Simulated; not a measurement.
The calculation used an electronic-structure code, DFT PBE, scalar-relativistic, plane waves, PAW. All cells share a 420 eV cutoff and Γ-centred k meshes spaced about 0.3 Å⁻¹ or finer (0.25 for metals, 2π included). No spin polarisation.

A search over trial structures of SrMgTa3Sb gave this relaxed cell.

Space group P2/m (No. 10). a = 5.750 Å, b = 4.675 Å, c = 6.019 Å, α = 90.00°, β = 115.65°, γ = 90.00°
```json
{"atom": "Sr", "site": "1c", "symmetry": "2/m", "x": "0.0000", "y": "0.0000", "z": "0.5000"}
{"atom": "Mg", "site": "1h", "symmetry": "2/m", "x": "0.5000", "y": "0.5000", "z": "0.5000"}
{"atom": "Ta", "site": "2m", "symmetry": "m", "x": "0.3406", "y": "0.0000", "z": "0.1278"}
{"atom": "Ta", "site": "1e", "symmetry": "2/m", "x": "0.5000", "y": "0.5000", "z": "0.0000"}
{"atom": "Sb", "site": "1b", "symmetry": "2/m", "x": "0.0000", "y": "0.5000", "z": "0.0000"}
```

Problem. Is this structure dynamically stable?

Solution. As far as tested, yes. The phonons on a 1×2×1 q mesh of the computed 6-atom cell show no imaginary mode. (Phonon run: 6×8×6 k mesh, Gaussian smearing of 0.10 eV.) After random moves of the atoms it relaxes back. The optical modes at Γ run from 64 to 285 cm⁻¹. Around Sr lie 6 Ta at 3.42–3.56 Å, 4 Mg at 3.71 Å, 4 Sb at 3.81 Å and 4 Ta at 3.91 Å; Mg has 6 Ta at 3.01–3.09 Å, 2 Sb at 3.14 Å and 4 Sr at 3.71 Å; around Ta on a site of symmetry m lie 3 Ta at 2.74–2.86 Å, 2 Sb at 2.93 Å, 2 Mg at 3.09 Å, 3 Sr at 3.42–3.56 Å and 1 Ta at 3.53 Å; Sb has 6 Ta at 2.88–2.93 Å, 2 Mg at 3.14 Å and 4 Sr at 3.81 Å; 1 more site not described.

Spin–orbit coupling, which can matter for Sb and Ta, is left out. Phonons of metals hang on the k mesh and the smearing.

Wall-clock times, where recorded: PBE cell relaxation (6 atoms), 90 s on one thread; PBE phonon run, 6.1 min on 3 threads. They ran on Intel Xeon 6975P-C (Granite Rapids). Launch command of the longer: `dft run input.yaml --threads 3 --pin off --max-ram 7680MiB --backend cpu --events-out ev --progress --plain --runs-dir out`. This isn't a like-for-like benchmark. The hosts were shared, and the program was a development build.
